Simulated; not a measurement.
## GaPt₃: rattling a relaxed structure

The calculation used an electronic-structure code, DFT PBE, scalar-relativistic, plane waves, PAW. Plane waves to 420 eV, a k mesh through Γ of 12×12×12 on the computed 4-atom cell and Gaussian smearing (0.10 eV); no spin polarisation.

The cell below (4 atoms, Pm-3m (No. 221)) is relaxed within its symmetry. It is a trial structure, and others of GaPt₃ can lie lower.

```yaml
crystal:
  lattice:
    - [3.94229, 0.00000, 0.00000]
    - [0.00000, 3.94229, 0.00000]
    - [0.00000, 0.00000, 3.94229]
  atoms:
    - { symbol: Ga, position: [0.00000, 0.00000, 0.00000] }
    - { symbol: Pt, position: [0.00000, 0.50000, 0.50000] }
    - { symbol: Pt, position: [0.50000, 0.00000, 0.50000] }
    - { symbol: Pt, position: [0.50000, 0.50000, 0.00000] }
```

For the test a repeat of it with 8 atoms was strained at random by about 1.5 %, the atoms were moved at random (σ = 0.05 Å), and all was relaxed without symmetry on a coarse k mesh with 0.1 eV smearing.

The k mesh leaves about 4 meV/atom of noise in metals. Spin–orbit coupling is left out.

Does it come back?

It returns to Pm-3m (No. 221), within 1 meV/atom of the start's energy. So it is a local minimum, stable against the distortions that fit this cell and this draw; softer or longer ones aren't excluded.

Cost: 3 runs of about 3.8 core-minutes in all, on Intel Xeon 6975P-C (Granite Rapids) (shared hosts).